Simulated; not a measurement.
CdTe (honeycomb monolayer), relaxed with r2SCAN. The sheet's in-plane cell has a = 4.694 Å, b = 4.694 Å (γ = 120.0°), and its outermost atoms lie 0.41 Å apart along the normal. Around Cd lie 3 Te at 2.74 Å; around Te lie 3 Cd at 2.74 Å.

5 runs of the program on this cell differ in the functional (and in the settings that go with it). Levels are in eV from each run's valence top; v1 is the last filled band, c1 the first empty one.

Run A, mean stress -0.1 N/m (compression positive):
```tsv
point	v5	v3	v1	c1	c2	c3
Γ	-8.61	-1.31	0.00	2.17	5.19	6.15
M	-8.61	-3.86	-0.31	3.56	4.53	7.34
K	-8.62	-3.75	-0.15	4.20	6.33	6.76
```

Run B, mean stress 0.0 N/m (compression positive):
```tsv
point	v5	v3	v1	c1	c2	c3
Γ	-8.05	-1.23	0.00	1.66	4.80	5.81
M	-8.05	-3.72	-0.27	3.03	4.03	6.94
K	-8.07	-3.62	-0.11	3.67	5.72	6.30
```

Run C, mean stress 0.0 N/m (compression positive):
```tsv
point	v5	v3	v1	c1	c2	c3
Γ	-9.21	-1.39	0.00	2.68	5.50	6.39
M	-9.21	-4.01	-0.36	4.14	5.05	7.62
K	-9.22	-3.90	-0.19	4.77	6.96	7.24
```

Run D, mean stress -1.2 N/m (compression positive):
```tsv
point	v5	v3	v1	c1	c2	c3
Γ	-7.69	-1.20	0.00	1.01	4.49	5.34
M	-7.70	-3.75	-0.20	2.56	3.57	6.56
K	-7.71	-3.67	-0.03	3.23	5.17	5.90
```

Run E, mean stress +0.4 N/m (compression positive):
```tsv
point	v5	v3	v1	c1	c2	c3
Γ	-7.73	-1.19	0.00	1.20	4.35	5.31
M	-7.74	-3.68	-0.23	2.68	3.65	6.42
K	-7.75	-3.60	-0.07	3.30	5.26	5.92
```

**Question.** Match the runs to LDA, PBE, r2SCAN, r2SCANh, PBE0.

**Answer.** A is r2SCANh, B is r2SCAN, C is PBE0, D is LDA, E is PBE. In order of the gap: LDA 1.01, PBE 1.20, r2SCAN 1.66, r2SCANh 2.17, PBE0 2.68 eV.

(Calculated; spin-unpolarised; the phase may be known or hypothetical.)

No spin-orbit coupling is included; it can move band edges with weight on the heavy atoms by tenths of an eV.

The program warns that its thresholds are loose for a hybrid's stress.

Wall times with 2 atoms in the input: LDA single point, 4.8 s on 2 threads; PBE band structure, 8.1 s on 2 threads; r2SCAN single point, 11 s on 2 threads; r2SCAN relaxation, 16 s on one NVIDIA H100 GPU, with 2 threads; PBE relaxation, 39 s on one NVIDIA H100 GPU, with 2 threads; r2SCANh single point, 81 s on one NVIDIA H100 GPU, with 2 threads; PBE0 single point, 89 s on one NVIDIA H100 GPU, with 2 threads. They ran on 2 threads of AMD EPYC 7R13 (Zen 3), plus one NVIDIA H100 GPU for 4 of the runs. Each time covers all that its run computed. The hosts were shared, and the program was a development build.
